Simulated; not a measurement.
**What a trial cell of Sc₃Al relaxes into**

Theory: DFT r2SCAN, scalar-relativistic, plane waves, PAW. Cutoff 500 eV, Γ-centred k mesh, Gaussian smearing, no spin polarisation in the final step.

Sc₃Al was placed on the BiF3 (D0_3) structure type (Fm-3m, No. 225), with Al in place of Bi, Sc in place of F, at a guessed volume.

```xyz
4
Lattice="0.0000 3.6058 3.6058 3.6058 0.0000 3.6058 3.6058 3.6058 0.0000" Properties=species:S:1:pos:R:3 pbc="T T T"
Sc    3.6058    3.6058    3.6058
Sc    1.8029    1.8029    1.8029
Sc    5.4087    5.4087    5.4087
Al    0.0000    0.0000    0.0000
```

Cell and atoms relax at zero pressure; the relaxation can't lower the symmetry of the start. After a coarse first stage the cell is made exact in the group found at 0.06 Å.

Which crystal results?

It keeps Fm-3m (No. 225). The result has the BiF3 (D0_3) structure. Conventional cell: a = 7.025 Å. Sc on Wyckoff site b (1 atom of the primitive cell) is coordinated by 8 Sc at 3.04 Å and 6 Al at 3.51 Å; Sc on Wyckoff site c (2 atoms of the primitive cell) is coordinated by 4 Al at 3.04 Å, 4 Sc at 3.04 Å and 6 Sc at 3.51 Å; Al has 8 Sc at 3.04 Å and 6 Sc at 3.51 Å.

Space group Fm-3m (No. 225). a = 7.025 Å, b = 7.025 Å, c = 7.025 Å, α = 90.00°, β = 90.00°, γ = 90.00°
```json
{"atom": "Sc", "site": "4b", "symmetry": "m-3m", "x": "0.5000", "y": "0.0000", "z": "0.0000"}
{"atom": "Sc", "site": "8c", "symmetry": "-43m", "x": "0.2500", "y": "0.7500", "z": "0.7500"}
{"atom": "Al", "site": "4a", "symmetry": "m-3m", "x": "0.0000", "y": "0.0000", "z": "0.0000"}
```

What are its volume, density and gap?

The volume per atom is 21.67 Å³. The density is 3.10 g/cm³ and the gap on the 12×12×12 mesh is 0 eV (a metal).

The final run used a 12×12×12 mesh on its 4-atom cell and 0.10 eV smearing. A structure relaxed within its symmetry needn't be a true minimum.

Cost: 3 runs of about 1.5 core-minutes in all, on Arm Neoverse V2 (shared hosts).